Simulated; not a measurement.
CaF2 built on the fluorite prototype, relaxed with r2SCAN in a plane-wave code: space group Fm-3m (No. 225), cubic; a = 5.439 Å in the conventional setting, 13.41 Å³ an atom. Ca is surrounded by 8 F at 2.36 Å; F is surrounded by 4 Ca at 2.36 Å. The cell was then strained (x, y and z are the cube axes), with the atoms relaxed again; stress is positive in compression. The values are computed, spin-unpolarised, and not measurements.

- Uniaxial +1.0 % along z, other directions held: r2SCAN's stress changes by -1.68 GPa along the strain and -0.47 GPa across it.
- Isotropic -1.0 % on every length: the pressure changes by +2.89 GPa, and the HSE06 gap (X → Γ) goes from 9.449 to 9.645 eV.
- Epitaxial strain of -1.0 % in the (001) plane: the free normal strain is +0.57 % and the in-plane stress changes by +1.99 GPa.
- Uniaxial strain of +1.69 % along [111], atoms relaxed: the xy stress changes by -0.372 GPa.

**Question.** Estimate C₁₁, C₁₂ and the bulk modulus from the uniaxial step.

**Answer.** With compression positive, C₁₁ ≈ −Δσ∥/ε = (+1.68)/(+0.0100) = 168 GPa and C₁₂ ≈ (+0.47)/(+0.0100) = 47 GPa; B = (C₁₁ + 2C₁₂)/3 = 87 GPa. A one-sided step carries third-order terms: it reads low by some per cent.

**Question.** What bulk modulus does the isotropic step give?

**Answer.** Δ ln V = 3 ln(0.9900) = -0.0302, so B ≈ −ΔP/Δ ln V = 96 GPa, against 87 GPa from C₁₁ and C₁₂; one-sided steps of finite size carry third-order terms.

**Question.** Give the volume deformation potential of that gap and its pressure coefficient.

**Answer.** a_V = ΔE_g/Δ ln V = (+0.196)/(-0.0302) = -6.50 eV; dE_g/dP = −a_V/B = +68 meV/GPa, with HSE06's gap and r2SCAN's modulus.

**Question.** What do the film's normal strain and stress say about the elastic constants?

**Answer.** ε⊥/ε∥ = (+0.0057)/(-0.0100) = -0.57, which linear elasticity sets to −2C₁₂/C₁₁ = -0.56 from the uniaxial step. The biaxial modulus is M = −Δσ/ε∥ = 199 GPa (C₁₁ + C₁₂ − 2C₁₂²/C₁₁ = 189 GPa).

**Question.** How much elastic energy does the film store, with 13.41 Å³ an atom?

**Answer.** u = M ε∥² = −Δσ ε∥ = -1.99 × (-0.0100) = 0.0199 GPa, and 1 GPa Å³ is 6.2415 meV: 1.67 meV an atom. The total energies of the two runs differ by 1.64 meV an atom.

**Question.** Estimate C₄₄.

**Answer.** A strain ε along [111] has ε_xy = ε/3 = +0.00563, an engineering shear of 2ε/3, so C₄₄ ≈ −Δσ_xy/(2ε/3) = 33 GPa, atoms relaxed.

The meshes of the hybrids are coarse, so their gaps aren't converged to the digits shown.

Wall times with 3 atoms in the input: r2SCAN single point (5 runs), 1.3 to 9.3 s each on 2 to 4 threads; HSE06 single point (2 runs), 13 to 14 s each on one NVIDIA H100 GPU, with 2 threads. They ran on 2 to 4 threads of AMD EPYC 7R13 (Zen 3) or Intel Xeon Platinum 8259CL (Skylake/Cascade Lake), where recorded, plus one NVIDIA H100 GPU for 2 of the runs. Each time covers all that its run computed. Some hosts were shared with other jobs. The program was a development build.
